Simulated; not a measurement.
# I started on a N site in zincblende GaN, 64 atoms, charge +2

All numbers come from an electronic-structure code (PAW, plane waves, no spin–orbit coupling) at the single k point (¼, ¼, ¼) without its symmetry partners. The atoms were relaxed with PBEsol in a fixed cell; other functionals are single points on those atoms unless said otherwise. The valence top and gap of the host come from its small cell on a dense mesh, with the band extrema sought between the mesh points, lined up by the mean potential, PBEsol gap 1.70 eV, HSE06 gap 3.00 eV. The charge correction uses an assumed dielectric constant of 9.7.

Relaxed structure:

```cif
data_structure
_symmetry_space_group_name_H-M 'P 1'
_symmetry_Int_Tables_number 1
_cell_length_a 8.9962
_cell_length_b 8.9962
_cell_length_c 8.9962
_cell_angle_alpha 90.000
_cell_angle_beta 90.000
_cell_angle_gamma 90.000
_cell_volume 728.09
loop_
_atom_site_label
_atom_site_type_symbol
_atom_site_fract_x
_atom_site_fract_y
_atom_site_fract_z
_atom_site_occupancy
Ga1 Ga 0.00078 0.00074 0.00048 1
Ga2 Ga 0.00553 0.00549 0.49829 1
Ga3 Ga 0.00555 0.49854 0.00526 1
Ga4 Ga 0.00228 0.50014 0.49990 1
Ga5 Ga 0.49859 0.00549 0.00524 1
Ga6 Ga 0.50019 0.00224 0.49990 1
Ga7 Ga 0.50018 0.50013 0.00198 1
Ga8 Ga 0.46539 0.46531 0.46509 1
Ga9 Ga 0.24973 0.24968 0.00041 1
Ga10 Ga 0.24482 0.24478 0.49813 1
Ga11 Ga 0.24502 0.75193 0.00523 1
Ga12 Ga 0.24825 0.75028 0.49990 1
Ga13 Ga 0.75197 0.24496 0.00524 1
Ga14 Ga 0.75034 0.24820 0.49990 1
Ga15 Ga 0.75040 0.75036 0.00219 1
Ga16 Ga 0.78474 0.78467 0.46581 1
Ga17 Ga 0.24974 0.00066 0.24943 1
Ga18 Ga 0.24505 0.00548 0.75167 1
Ga19 Ga 0.24485 0.49840 0.24455 1
Ga20 Ga 0.24825 0.50014 0.75003 1
Ga21 Ga 0.75197 0.00547 0.24477 1
Ga22 Ga 0.75040 0.00243 0.75009 1
Ga23 Ga 0.75032 0.50014 0.24794 1
Ga24 Ga 0.78469 0.46613 0.78441 1
Ga25 Ga 0.00071 0.24968 0.24944 1
Ga26 Ga 0.00553 0.24498 0.75168 1
Ga27 Ga 0.00551 0.75193 0.24474 1
Ga28 Ga 0.00248 0.75036 0.75010 1
Ga29 Ga 0.49843 0.24479 0.24452 1
Ga30 Ga 0.50019 0.24821 0.75004 1
Ga31 Ga 0.50020 0.75028 0.24795 1
Ga32 Ga 0.46614 0.78466 0.78443 1
N1 N 0.12525 0.12520 0.12496 1
N2 N 0.12522 0.12517 0.62496 1
N3 N 0.12523 0.62521 0.12494 1
N4 N 0.12523 0.62519 0.62494 1
N5 N 0.62526 0.12517 0.12493 1
N6 N 0.62524 0.12520 0.62494 1
N7 N 0.62524 0.62519 0.12493 1
N8 N 0.37467 0.37463 0.12455 1
N9 N 0.36868 0.36864 0.62540 1
N10 N 0.37473 0.87574 0.12529 1
N11 N 0.36885 0.88152 0.62445 1
N12 N 0.87578 0.37468 0.12529 1
N13 N 0.88157 0.36881 0.62445 1
N14 N 0.87582 0.87578 0.12467 1
N15 N 0.88173 0.88168 0.62579 1
N16 N 0.37468 0.12480 0.37438 1
N17 N 0.37473 0.12554 0.87550 1
N18 N 0.36871 0.62565 0.36841 1
N19 N 0.36883 0.62470 0.88127 1
N20 N 0.87580 0.12555 0.37443 1
N21 N 0.87580 0.12491 0.87550 1
N22 N 0.88156 0.62469 0.36854 1
N23 N 0.88175 0.62606 0.88145 1
N24 N 0.12484 0.37463 0.37438 1
N25 N 0.12560 0.37468 0.87549 1
N26 N 0.12559 0.87574 0.37443 1
N27 N 0.12497 0.87578 0.87551 1
N28 N 0.62570 0.36864 0.36839 1
N29 N 0.62475 0.36880 0.88128 1
N30 N 0.62475 0.88152 0.36856 1
N31 N 0.62610 0.88169 0.88144 1
I1 I 0.62465 0.62462 0.62434 1
```

Chemical potentials μ are those of reference phases of the elements at zero temperature by the same functional (the usual solids, diamond for C, grey Sn, and the molecules H2, N2, O2, F2, Cl2, Br2 and S8).

```csv
functional,E(defect) − E(host) − Σ nμ + q·E_VBM (eV),monopole (eV),alignment (eV),formation energy at E_F = VBM (eV),moment (μB),"wall time, shared host"
PBEsol,1.54,0.94,0.44,2.92,0 (no spin),5.1 s on NVIDIA GB200 (relaxation)
HSE06,0.39,0.94,0.46,1.79,0 (no spin),14 s on NVIDIA GB200
```

**Question.** How does the monopole term follow by hand for this cubic cell?

**Answer.** q²·α·e²/(4πε₀)/(2εL) with the Madelung constant α = 2.837 and e²/4πε₀ = 14.40 eV·Å: 4 × 2.837 × 14.40 / (2 × 9.7 × 8.996) = 0.94 eV.

HSE06 one-electron levels near the gap (the ten most localised at most), from the host's valence top, not corrected for the charge's images:

```csv
level (eV),spin,filling,atoms sharing it,element of the atom with most weight
0.07,both,2.00,41.3,spread
0.07,both,2.00,41.3,spread
```

All elements are taken at their own reference at once; growth conditions shift these energies, within the limits that competing phases set.

One k point and a cell of this size can leave errors of several tenths of an eV in such numbers.
